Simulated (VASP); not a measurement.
# GaPH₆: constrained RPA: how the levels kept from screening move one pair's Coulomb integrals

GaPH₆, molecule in box, 8 atoms in the cell. PBE, constrained RPA for the effective Coulomb interaction; PAW potentials P_GW, Ga_d_GW, H_GW (PBE set).

Room added around the molecule (Å): 8; Target states: HOMO-1 to LUMO; Empty bands asked for: 455; Cutoff of the response function (eV): 80.

## Input

INCAR.step1:
```
SYSTEM = GaPH6
ALGO = Normal
EDIFF = 1E-7
ENCUT = 420
GGA = PE
ISMEAR = -1
LASPH = .True.
LCHARG = .False.
LWAVE = .True.
NELM = 150
PREC = Accurate
SIGMA = 0.02
```

INCAR.step2, as INCAR.step1 but for:
```
- NELM = 150
+ LOPTICS = .True.
+ NBANDS = 467
+ NELM = 40
+ NELMIN = 12
```

INCAR.step3:
```
SYSTEM = GaPH6
ALGO = CRPA
ENCUT = 420
ENCUTGW = 80
GGA = PE
ISMEAR = -1
LASPH = .True.
LCHARG = .False.
LOCALIZED_BASIS = BLOCH
LWAVE = .False.
NBANDS = 468
NTARGET_STATES = 11 12 13
PREC = Accurate
PRECFOCK = Fast
SIGMA = 0.02
```

INCAR.step4, as INCAR.step3 but for:
```
+ NCRPA_BANDS = 11 12 13
```

INCAR.step5 to INCAR.step6 change the same tag again: NCRPA_BANDS = 11 12 13 14 15, 10 11 12 13 14 15.

KPOINTS:
```
k-points
0
Gamma
  1 1 1
```

POSCAR:
```
GaPH6
1.0
   12.1200000000      0.0000000000      0.0000000000
    0.0000000000     10.7100000000      0.0000000000
    0.0000000000      0.0000000000     11.6500000000
P Ga H
1 1 6
Direct
    0.4461674900      0.5021802000      0.4214721100
    0.5509777200      0.4968020500      0.6084248900
    0.3300041200      0.5093230600      0.4238240300
    0.4565552900      0.4014986000      0.3442188900
    0.4660849900      0.6002847800      0.3434463500
    0.5090305300      0.6264005600      0.6554206000
    0.6699958800      0.4892390300      0.5543218800
    0.4969100700      0.3735994400      0.6565536500
```

Commands (each step's output is kept before the next begins):
```
cat potpaw_PBE.64/P_GW/POTCAR potpaw_PBE.64/Ga_d_GW/POTCAR potpaw_PBE.64/H_GW/POTCAR > POTCAR
cp INCAR.step1 INCAR
mpirun -np 4 vasp_std > vasp.out
cp INCAR.step2 INCAR
mpirun -np 4 vasp_std > vasp.out
cp INCAR.step3 INCAR
mpirun -np 4 vasp_std > vasp.out
rm WFULL*.tmp
cp INCAR.step4 INCAR
mpirun -np 4 vasp_std > vasp.out
rm WFULL*.tmp
cp INCAR.step5 INCAR
mpirun -np 4 vasp_std > vasp.out
rm WFULL*.tmp
cp INCAR.step6 INCAR
mpirun -np 4 vasp_std > vasp.out
```

## Result

- Smallest screened Coulomb mean in the table (eV): 5.50
- Largest (eV): 5.61

The same integrals with different levels kept from screening:

| Transitions left out of the screening | Number of target states | Screened Coulomb mean (eV) | Screened exchange between states (eV) | Bare exchange between states (eV) |
|---|---|---|---|---|
| nothing | 3 | 5.50 | 0.25 | 0.46 |
| HOMO-1 to LUMO (bands 11 to 13) | 3 | 5.50 | 0.25 | 0.46 |
| HOMO-1 to LUMO+2 (bands 11 to 15) | 3 | 5.56 | 0.26 | 0.46 |
| HOMO-2 to LUMO+2 (bands 10 to 15) | 3 | 5.61 | 0.26 | 0.46 |

Target levels:

| Band | Energy (eV) | Occupation |
|---|---|---|
| 11 | -6.38 | 1.00 |
| 12 | -6.38 | 1.00 |
| 13 | -0.93 | 0.00 |

VASP 6.6.1 took 286 s on 4 cores (Intel Xeon Platinum 8488C (Sapphire Rapids)), a shared host.
